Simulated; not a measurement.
# Mg/GaN/Zr: conductance against the thickness of the layer, part 2 of 3

How fast does the current through Mg/GaN/Zr fall with each added layer? The lower electrode is Mg hcp(0001), the upper one Zr hcp(0001); the barrier is GaN wurtzite(0001) (whole bilayers). In the first transport cell, after relaxation, the nearest pair of electrode and barrier is Mg–N at 2.42 Å, at a slant, at the lower face and Zr–Ga at 3.00 Å, at a slant, at the upper one. All share a net of side 3.205 Å, which strains the lower electrode by +0.5 %, the upper one by -0.8 % and the barrier by -0.5 %, against typed lattice constants near PBE's. The first steps treat the bulk electrodes alone.

PBE DFT, plane waves, PAW files (the session's first sound run).

So far, transmission at the Fermi level (a spin, zone mean): step 5 (transmission over a wide range of energy) 0.00989. Also channels of the lower lead: step 5 0.799.

### 6. Conductance on a fine mesh, atomic planes in the barrier 4, gap between the electrodes 7.42 Å

System of this step: Mg/GaN/Zr. The cell holds 26 atoms: 11 Mg, 2 N, 2 Ga and 11 Zr. Its edges and angles: a = 3.205 Å, b = 3.205 Å, c = 73.138 Å, α = 90.0°, β = 90.0°, γ = 120.0°. Regions: left electrode, 11 atoms (11 Mg); barrier, 4 atoms (2 N and 2 Ga); right electrode, 11 atoms (11 Zr). Vacuum lies along c.

The conductance needs T(E) within ten thermal energies of the Fermi level, on steps under 1.5 kT, and a finer mesh (30×30), since the current can rest on few wavevectors.

Input file input.yaml:

```yaml
crystal:
  lattice:
    - [3.205, 0.0, 0.0]
    - [-1.6025, 2.7756114191, 0.0]
    - [0.0, 0.0, 73.138375828]
  atoms:
    - { symbol: Mg, position: [0.33333333, 0.66666667, 0.0957089889] }
    - { symbol: Mg, position: [0.0, 0.0, 0.130983263] }
    - { symbol: Mg, position: [0.33333333, 0.66666667, 0.1662575372] }
    - { symbol: Mg, position: [0.0, 0.0, 0.2015318113] }
    - { symbol: Mg, position: [0.33333333, 0.66666667, 0.2368060854] }
    - { symbol: Mg, position: [0.0, 0.0, 0.2720803596] }
    - { symbol: Mg, position: [0.33333333, 0.66666667, 0.3073546337] }
    - { symbol: Mg, position: [0.0, 0.0, 0.3426289078] }
    - { symbol: Mg, position: [0.33333333, 0.66666667, 0.377903182] }
    - { symbol: Mg, position: [0.0, 0.0, 0.4131774561] }
    - { symbol: Mg, position: [0.33333333, 0.66666667, 0.4472833567] }
    - { symbol: "N", position: [0.66666667, 0.33333333, 0.4686677819] }
    - { symbol: Ga, position: [0.0, 0.0, 0.4796985394] }
    - { symbol: "N", position: [0.0, 0.0, 0.5061812944] }
    - { symbol: Ga, position: [0.66666667, 0.33333333, 0.5163934739] }
    - { symbol: Zr, position: [0.0, 0.0, 0.5487587544] }
    - { symbol: Zr, position: [0.66666667, 0.33333333, 0.5836487047] }
    - { symbol: Zr, position: [0.0, 0.0, 0.6192756276] }
    - { symbol: Zr, position: [0.66666667, 0.33333333, 0.6549025505] }
    - { symbol: Zr, position: [0.0, 0.0, 0.6905294735] }
    - { symbol: Zr, position: [0.66666667, 0.33333333, 0.7261563964] }
    - { symbol: Zr, position: [0.0, 0.0, 0.7617833194] }
    - { symbol: Zr, position: [0.66666667, 0.33333333, 0.7974102423] }
    - { symbol: Zr, position: [0.0, 0.0, 0.8330371652] }
    - { symbol: Zr, position: [0.66666667, 0.33333333, 0.8686640882] }
    - { symbol: Zr, position: [0.0, 0.0, 0.9042910111] }
kpoints:
  mp_grid: { grid: [12, 12, 1] }
scf:
  occupations: { method: fermi_dirac, width: 0.1 }
  max_iter: 150
hamiltonian:
  xc: pbe
output:
  transmission:
    kmesh: [30, 30]
    e_range: [-0.26, 0.27]
    de: 0.0375
    leads: [[4, 6], [20, 22]]
```

Run with:

```sh
$ dft run input.yaml --threads 4 --pin off --max-ram 10240MiB --backend cpu --events-out ev --progress --plain --runs-dir out
```

Elapsed: 10 min, on 4 threads of Arm Neoverse N1, shared host; peak memory 3.2 GiB.

Numbers from this step:

```
free energy                                         : -75518.5936 eV
Fermi energy                                        : 7.916 eV
transmission at the Fermi level (a spin, zone mean) : 0.03007
channels of the lower lead                          : 0.8878
channels of the upper lead                          : 0.6689
ballistic conductance of the lower lead             : 7.66e14 S/m²
potential step in the upper lead                    : 23.6 meV
ballistic conductance of the upper lead             : 5.98e14 S/m²
junction conductance                                : 2.62e13 S/m²
error estimates by source, in the log's order       : 0.3, 2.9, 7.6, 14.4, 1.8 %
resistance-area product beyond the leads            : 0.03671 Ω um²
```

One spin. Transmission, zone mean against energy, zero at the Fermi level:

```csv
energy (eV),"transmission, zone mean"
-0.260,0.0345
-0.223,0.0380
-0.185,0.0380
-0.147,0.0358
-0.110,0.0323
-0.072,0.0313
-0.035,0.0310
0.003,0.0301
0.040,0.0291
0.077,0.0288
0.115,0.0302
0.152,0.0338
0.190,0.0420
0.228,0.0443
0.265,0.0503
```

One spin. Open channels, zone mean against energy, zero at the Fermi level:

```csv
energy (eV),lower lead,upper lead
-0.260,0.841,0.463
-0.223,0.881,0.49
-0.185,0.888,0.517
-0.147,0.814,0.51
-0.110,0.841,0.537
-0.072,0.868,0.573
-0.035,0.854,0.629
0.003,0.888,0.669
0.040,0.908,0.753
0.077,0.888,0.847
0.115,0.928,0.987
0.152,0.988,1.06
0.190,0.961,1.23
0.228,1.01,1.34
0.265,0.943,1.33
```

Transmission over k1 and k2. At 0.0025 eV from the Fermi level.

Ten even steps from '_' (0.000) to '@' (0.319), each cell a mean:
```
____________________________________________________________
____________________________________________________________
____________________________________________________________
____________________________________________________________
____________________________________________________________
____________________________________________________________
____________________::==++==::::____________________________
__________________..**%%@@@@@@%%==..________________________
__________________--%%@@@@@@%%@@@@%%==______________________
__________________..##@@@@##****%%@@@@==____________________
____________________**@@@@##++==++%%@@%%==__________________
______________________++@@@@##**++##@@@@##__________________
________________________++@@@@%%%%%%@@@@%%::________________
__________________________--##@@@@@@@@@@##::________________
______________________________--==****++--__________________
____________________________________..______________________
____________________________________________________________
____________________________________________________________
____________________________________________________________
____________________________________________________________
____________________________________________________________
____________________________________________________________
```
Columns: k1 (b1) from -0.5 to 0.467; rows upwards: k2 (b2) from -0.5 to 0.467.

G = 2.6e13 S/m² (1/G = 0.0382 Ω µm²). The largest error estimate is 14 %, from the leads' potential steps. In the worse lead the potential repeats within 25.8 meV, which the program flags as too much for a lead, so G carries that doubt. By hand, Landauer's formula with T at one energy: G = (e²/h) ΣT / A = 3.874e-5 S × 0.0601 / 8.896 Å² = 2.6e13 S/m², with T summed over both spins. The printed value averages T over the Fermi window and is 1.00 times this.

### 7. Conductance, 30 atoms

System of this step: Mg/GaN/Zr. The cell holds 30 atoms: 11 Mg, 4 N, 4 Ga and 11 Zr. Its edges and angles: a = 3.205 Å, b = 3.205 Å, c = 78.408 Å, α = 90.0°, β = 90.0°, γ = 120.0°. Regions: left electrode, 11 atoms (11 Mg); barrier, 8 atoms (4 N and 4 Ga); right electrode, 11 atoms (11 Zr). Vacuum lies along c.

Barrier layers are added or taken out in the middle, and the relaxed faces stay.

Input file input.yaml:

```yaml
crystal:
  lattice:
    - [3.205, 0.0, 0.0]
    - [-1.6025, 2.7756114191, 0.0]
    - [0.0, 0.0, 78.408205953]
  atoms:
    - { symbol: Mg, position: [0.33333333, 0.66666667, 0.0892763699] }
    - { symbol: Mg, position: [0.0, 0.0, 0.1221798535] }
    - { symbol: Mg, position: [0.33333333, 0.66666667, 0.1550833371] }
    - { symbol: Mg, position: [0.0, 0.0, 0.1879868207] }
    - { symbol: Mg, position: [0.33333333, 0.66666667, 0.2208903043] }
    - { symbol: Mg, position: [0.0, 0.0, 0.2537937879] }
    - { symbol: Mg, position: [0.33333333, 0.66666667, 0.2866972715] }
    - { symbol: Mg, position: [0.0, 0.0, 0.3196007551] }
    - { symbol: Mg, position: [0.33333333, 0.66666667, 0.3525042387] }
    - { symbol: Mg, position: [0.0, 0.0, 0.3854077223] }
    - { symbol: Mg, position: [0.33333333, 0.66666667, 0.417221359] }
    - { symbol: "N", position: [0.66666667, 0.33333333, 0.437168533] }
    - { symbol: Ga, position: [0.0, 0.0, 0.4474579113] }
    - { symbol: "N", position: [0.0, 0.0, 0.4721607553] }
    - { symbol: Ga, position: [0.66666667, 0.33333333, 0.4810222345] }
    - { symbol: "N", position: [0.66666667, 0.33333333, 0.5057631046] }
    - { symbol: Ga, position: [0.0, 0.0, 0.5146464401] }
    - { symbol: "N", position: [0.0, 0.0, 0.5393709416] }
    - { symbol: Ga, position: [0.66666667, 0.33333333, 0.5488967586] }
    - { symbol: Zr, position: [0.0, 0.0, 0.5790867626] }
    - { symbol: Zr, position: [0.66666667, 0.33333333, 0.6116317528] }
    - { symbol: Zr, position: [0.0, 0.0, 0.6448641836] }
    - { symbol: Zr, position: [0.66666667, 0.33333333, 0.6780966144] }
    - { symbol: Zr, position: [0.0, 0.0, 0.7113290452] }
    - { symbol: Zr, position: [0.66666667, 0.33333333, 0.744561476] }
    - { symbol: Zr, position: [0.0, 0.0, 0.7777939068] }
    - { symbol: Zr, position: [0.66666667, 0.33333333, 0.8110263376] }
    - { symbol: Zr, position: [0.0, 0.0, 0.8442587684] }
    - { symbol: Zr, position: [0.66666667, 0.33333333, 0.8774911993] }
    - { symbol: Zr, position: [0.0, 0.0, 0.9107236301] }
kpoints:
  mp_grid: { grid: [12, 12, 1] }
scf:
  occupations: { method: fermi_dirac, width: 0.1 }
  max_iter: 150
hamiltonian:
  xc: pbe
output:
  transmission:
    kmesh: [30, 30]
    e_range: [-0.26, 0.27]
    de: 0.0375
    leads: [[4, 6], [24, 26]]
```

Wall time 14 min (4 threads); peak memory 3.7 GiB.

Numbers from this step:

| Property | Result |
| --- | --- |
| free energy | -83854.3422 eV |
| Fermi energy | 8.131 eV |
| transmission at the Fermi level (a spin, zone mean) | 0.009933 |
| potential step in the upper lead | 25 meV |
| junction conductance | 8.50e12 S/m² |
| error estimates by source, in the log's order | 0.3, 1.4, 6, 11.1, 4.6 % |
| resistance-area product beyond the leads | 0.1161 Ω um² |

One spin. Transmission, zone mean against energy, zero at the Fermi level:

```csv
energy (eV),"transmission, zone mean"
-0.260,0.00590
-0.223,0.00617
-0.185,0.00619
-0.147,0.00709
-0.110,0.00777
-0.072,0.00850
-0.035,0.00942
0.003,0.00993
0.040,0.0103
0.077,0.0106
0.115,0.0108
0.152,0.0109
0.190,0.0109
0.228,0.0109
0.265,0.0112
```

One spin. Table of open channels, zone mean by energy, zero at the Fermi level:

```csv
energy (eV),lower lead,upper lead
-0.260,0.841,0.463
-0.223,0.881,0.49
-0.185,0.901,0.517
-0.147,0.814,0.51
-0.110,0.841,0.537
-0.072,0.868,0.573
-0.035,0.854,0.629
0.003,0.888,0.669
0.040,0.908,0.753
0.077,0.888,0.847
0.115,0.928,0.987
0.152,0.988,1.06
0.190,0.961,1.23
0.228,1.02,1.34
0.265,0.957,1.33
```

Transmission over k1 and k2. At 0.0025 eV from the Fermi level; zeros and values more than six decades under the largest are shown at that floor.

log10 of the mean of each cell; the least values stand at a floor. Values, 12 rows by 16 columns:
```
-6.7 -6.7 -6.7 -4.5 -3.9 -4.4 -6.7 -6.7 -6.7 -6.7 -3.9 -4.1 -4.1 -4.5 -3.9 -4.3
-6.7 -6.7 -6.7 -6.7 -6.7 -6.7 -6.7 -6.7 -6.7 -6.7 -4.4 -4.6 -4.5 -4.0 -4.5 -4.3
-3.5 -4.9 -6.7 -6.7 -6.7 -6.7 -6.7 -6.7 -6.7 -6.7 -6.7 -3.6 -3.7 -4.1 -4.2 -4.0
-3.6 -4.9 -6.7 -6.7 -6.7 -2.5 -2.0 -2.0 -2.7 -6.7 -6.7 -4.7 -3.8 -4.2 -3.8 -3.9
-6.7 -6.7 -6.7 -6.7 -3.3 -1.6 -1.0 -0.9 -1.0 -1.6 -3.0 -6.7 -6.7 -6.7 -6.7 -6.7
-6.7 -6.7 -6.7 -6.7 -4.2 -1.7 -0.9 -0.7 -0.7 -0.9 -1.6 -3.2 -6.7 -6.7 -6.7 -6.7
-6.7 -6.7 -6.7 -6.7 -6.7 -3.0 -1.5 -0.9 -0.7 -0.7 -1.1 -2.3 -6.7 -6.7 -6.7 -6.7
-6.7 -3.7 -4.5 -6.7 -6.7 -6.7 -3.1 -1.8 -1.2 -1.1 -1.4 -2.4 -6.7 -6.7 -6.7 -6.7
-3.6 -5.0 -6.7 -3.7 -3.7 -4.7 -6.7 -6.7 -6.7 -3.1 -3.3 -6.7 -6.7 -6.7 -6.7 -3.8
-3.8 -4.4 -4.0 -4.0 -3.9 -4.1 -6.7 -6.7 -6.7 -6.7 -6.7 -6.7 -6.7 -6.7 -6.7 -4.5
-6.7 -3.8 -4.4 -4.1 -5.6 -3.7 -6.7 -6.7 -6.7 -6.7 -6.7 -6.7 -6.7 -6.7 -6.7 -6.7
-6.7 -4.3 -4.8 -3.7 -3.7 -3.9 -6.7 -6.7 -6.7 -6.7 -6.7 -3.6 -3.6 -4.2 -6.7 -6.7
```
Columns: k1 (b1) from -0.5 to 0.467; rows upwards: k2 (b2) from -0.5 to 0.467.

G = 8.5e12 S/m² (1/G = 0.118 Ω µm²), 0.32 times the step before of this kind. The largest error estimate is 11 %, from the leads' potential steps. In the worse lead the potential repeats within 25.8 meV, which the program flags as too much for a lead, so G carries that doubt.

### 8. Conductance on a fine mesh, atomic planes in the barrier 12, gap between the electrodes 17.96 Å

System of this step: Mg/GaN/Zr. The cell holds 34 atoms: 11 Mg, 6 N, 6 Ga and 11 Zr. Cell: a = 3.205 Å, b = 3.205 Å, c = 83.678 Å, α = 90.0°, β = 90.0°, γ = 120.0°. Regions: left electrode, 11 atoms (11 Mg); barrier, 12 atoms (6 N and 6 Ga); right electrode, 11 atoms (11 Zr). Vacuum lies along c.

Input file input.yaml:

```yaml
crystal:
  lattice:
    - [3.205, 0.0, 0.0]
    - [-1.6025, 2.7756114191, 0.0]
    - [0.0, 0.0, 83.678036078]
  atoms:
    - { symbol: Mg, position: [0.33333333, 0.66666667, 0.083653971] }
    - { symbol: Mg, position: [0.0, 0.0, 0.1144852768] }
    - { symbol: Mg, position: [0.33333333, 0.66666667, 0.1453165826] }
    - { symbol: Mg, position: [0.0, 0.0, 0.1761478883] }
    - { symbol: Mg, position: [0.33333333, 0.66666667, 0.2069791941] }
    - { symbol: Mg, position: [0.0, 0.0, 0.2378104999] }
    - { symbol: Mg, position: [0.33333333, 0.66666667, 0.2686418057] }
    - { symbol: Mg, position: [0.0, 0.0, 0.2994731115] }
    - { symbol: Mg, position: [0.33333333, 0.66666667, 0.3303044173] }
    - { symbol: Mg, position: [0.0, 0.0, 0.3611357231] }
    - { symbol: Mg, position: [0.33333333, 0.66666667, 0.3909458178] }
    - { symbol: "N", position: [0.66666667, 0.33333333, 0.4096367695] }
    - { symbol: Ga, position: [0.0, 0.0, 0.4192781488] }
    - { symbol: "N", position: [0.0, 0.0, 0.4424252705] }
    - { symbol: Ga, position: [0.66666667, 0.33333333, 0.4507286762] }
    - { symbol: "N", position: [0.66666667, 0.33333333, 0.4739114292] }
    - { symbol: Ga, position: [0.0, 0.0, 0.4822353147] }
    - { symbol: "N", position: [0.0, 0.0, 0.50540273] }
    - { symbol: Ga, position: [0.66666667, 0.33333333, 0.5137061357] }
    - { symbol: "N", position: [0.66666667, 0.33333333, 0.5368888887] }
    - { symbol: Ga, position: [0.0, 0.0, 0.5452127742] }
    - { symbol: "N", position: [0.0, 0.0, 0.5683801894] }
    - { symbol: Ga, position: [0.66666667, 0.33333333, 0.5773060947] }
    - { symbol: Zr, position: [0.0, 0.0, 0.6055948089] }
    - { symbol: Zr, position: [0.66666667, 0.33333333, 0.6360901983] }
    - { symbol: Zr, position: [0.0, 0.0, 0.6672297351] }
    - { symbol: Zr, position: [0.66666667, 0.33333333, 0.6983692718] }
    - { symbol: Zr, position: [0.0, 0.0, 0.7295088086] }
    - { symbol: Zr, position: [0.66666667, 0.33333333, 0.7606483453] }
    - { symbol: Zr, position: [0.0, 0.0, 0.7917878821] }
    - { symbol: Zr, position: [0.66666667, 0.33333333, 0.8229274188] }
    - { symbol: Zr, position: [0.0, 0.0, 0.8540669555] }
    - { symbol: Zr, position: [0.66666667, 0.33333333, 0.8852064923] }
    - { symbol: Zr, position: [0.0, 0.0, 0.916346029] }
kpoints:
  mp_grid: { grid: [12, 12, 1] }
scf:
  occupations: { method: fermi_dirac, width: 0.1 }
  max_iter: 150
hamiltonian:
  xc: pbe
output:
  transmission:
    kmesh: [30, 30]
    e_range: [-0.26, 0.27]
    de: 0.0375
    leads: [[4, 6], [28, 30]]
```

The job ended after 14 min (4 threads; peak memory 4.3 GiB; 41 min of CPU time).

G = 2.3e12 S/m² (1/G = 0.439 Ω µm²), 0.27 times the step before of this kind. The largest error estimate is 9.2 %, from the leads' potential steps. In the worse lead the potential repeats within 25.9 meV, which the program flags as too much for a lead, so G carries that doubt.

### 9. Comparing the runs

Times are for 4 threads of Arm Neoverse N1, shared host. The series side by side:

```csv
no.,gap between the electrodes (Å),junction conductance (S/m²),resistance-area product beyond the leads (Ω um²),time,memory (GiB)
1,7.42,2.62e13,0.03671,10 min,3.2
2,12.69,8.50e12,0.1161,14 min,3.7
3,17.96,2.28e12,0.4379,14 min,4.3
```

The runs together. Table of transmission, zone mean by energy, zero at the Fermi level:

```csv
energy (eV),7.42,12.69,17.96
-0.260,0.0345,0.00590,0.00107
-0.223,0.0380,0.00617,0.00112
-0.185,0.0380,0.00619,0.00110
-0.147,0.0358,0.00709,0.00152
-0.110,0.0323,0.00777,0.00188
-0.072,0.0313,0.00850,0.00218
-0.035,0.0310,0.00942,0.00251
0.003,0.0301,0.00993,0.00268
0.040,0.0291,0.0103,0.00278
0.077,0.0288,0.0106,0.00285
0.115,0.0302,0.0108,0.00290
0.152,0.0338,0.0109,0.00293
0.190,0.0420,0.0109,0.00295
0.228,0.0443,0.0109,0.00295
0.265,0.0503,0.0112,0.00297
```

### 10. Decay with thickness

This step: Fit of the logarithm of the conductance against the barrier's thickness, from PBE DFT, plane waves, PAW files.

No new run: the logarithm is fitted against the thickness.

This step gave:

```yaml
decay_constant_of_the_conductance: 0.23 Å⁻¹
r_m_s_misfit_of_ln_g: 0.05
```

From the end points alone, β = ln(2.62e+13 / 2.28e+12) / 10.54 Å = 2.44 / 10.54 Å = 0.23 Å⁻¹.

(Continued in part 3 of 3.)

[Logs are printed without paths, hosts, clocks, repeated set-up lines and the standing remarks that a program may print on its own settings, such as how far it seeks lower states.]

[Hosts, paths, dates, database ids (printed as entryN), source tags and the programs' standing remarks are cut or masked in the printed files.]
